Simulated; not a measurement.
# CoSb3: the cost of one run

Program: an electronic-structure code. Level of theory: DFT PBEsol, scalar-relativistic, plane waves, PAW. These are calculated values, not measurements.

### 1 Starting point

Symmetry: Im-3, No. 204, cubic system. Conventional cell: a = 9.035 Å, b = 9.035 Å, c = 9.035 Å, α = 90.00°, β = 90.00°, γ = 90.00°. Co (site symmetry -3) has 6 Sb at 2.52 Å as nearest neighbours. Around Sb (site symmetry m) lie 2 Co at 2.52 Å and 2 Sb at 2.89 to 2.98 Å.

As a file:

```
Co Sb
1.0
    -4.51735    4.51735    4.51735
     4.51735   -4.51735    4.51735
     4.51735    4.51735   -4.51735
Co Sb
4 12
Direct
  0.50000 0.50000 0.50000
  0.00000 0.00000 0.50000
  0.50000 0.00000 0.00000
  0.00000 0.50000 0.00000
  0.49530 0.16020 0.33510
  0.82510 0.16020 0.66490
  0.50470 0.83980 0.66490
  0.17490 0.83980 0.33510
  0.33510 0.49530 0.16020
  0.66490 0.82510 0.16020
  0.66490 0.50470 0.83980
  0.33510 0.17490 0.83980
  0.16020 0.33510 0.49530
  0.16020 0.66490 0.82510
  0.83980 0.66490 0.50470
  0.83980 0.33510 0.17490
```

The structure comes from the Crystallography Open Database.

### 2 A distortion that keeps the symmetry

The change: strain xx, yy, zz, yz, xz, xy = +1.5, +1.5, +1.5, +0.0, +0.0, +0.0 %; atoms moved by 0.03 Å root mean square, at most 0.03 Å.

Contents of input.yaml:

```yaml
crystal:
  lattice:
    - [-4.5845229945, 4.5845229945, 4.5845229945]
    - [4.5845229945, -4.5845229945, 4.5845229945]
    - [4.5845229945, 4.5845229945, -4.5845229945]
  atoms:
    - { symbol: Co, position: [0.5, 0.5, 0.5] }
    - { symbol: Co, position: [0.0, 0.0, 0.5] }
    - { symbol: Co, position: [0.5, 0.0, 0.0] }
    - { symbol: Co, position: [0.0, 0.5, 0.0] }
    - { symbol: Sb, position: [0.4931453542, 0.1616106465, 0.3315347076] }
    - { symbol: Sb, position: [0.8300759389, 0.1616106465, 0.6684652924] }
    - { symbol: Sb, position: [0.5068546458, 0.8383893535, 0.6684652924] }
    - { symbol: Sb, position: [0.1699240611, 0.8383893535, 0.3315347076] }
    - { symbol: Sb, position: [0.3315347076, 0.4931453542, 0.1616106465] }
    - { symbol: Sb, position: [0.6684652924, 0.8300759389, 0.1616106465] }
    - { symbol: Sb, position: [0.6684652924, 0.5068546458, 0.8383893535] }
    - { symbol: Sb, position: [0.3315347076, 0.1699240611, 0.8383893535] }
    - { symbol: Sb, position: [0.1616106465, 0.3315347076, 0.4931453542] }
    - { symbol: Sb, position: [0.1616106465, 0.6684652924, 0.8300759389] }
    - { symbol: Sb, position: [0.8383893535, 0.6684652924, 0.5068546458] }
    - { symbol: Sb, position: [0.8383893535, 0.3315347076, 0.1699240611] }
basis:
  ecutwfc: 420
kpoints:
  mp_grid: { grid: [6, 6, 6] }
hamiltonian:
  xc: pbesol
scf:
  occupations: { method: gaussian, width: 0.05 }
output:
  forces: true
  stress: true
  eigenvalues: true
```

On the command line:

```
> dft run input.yaml --threads 4 --pin off --max-ram 11264MiB --backend cpu --events-out ev --progress --plain --runs-dir out
```

Q: Estimate wall time and peak memory on 4 threads of Arm Neoverse V1, shared host.

About 22 s, with a peak of 1.8 GiB.
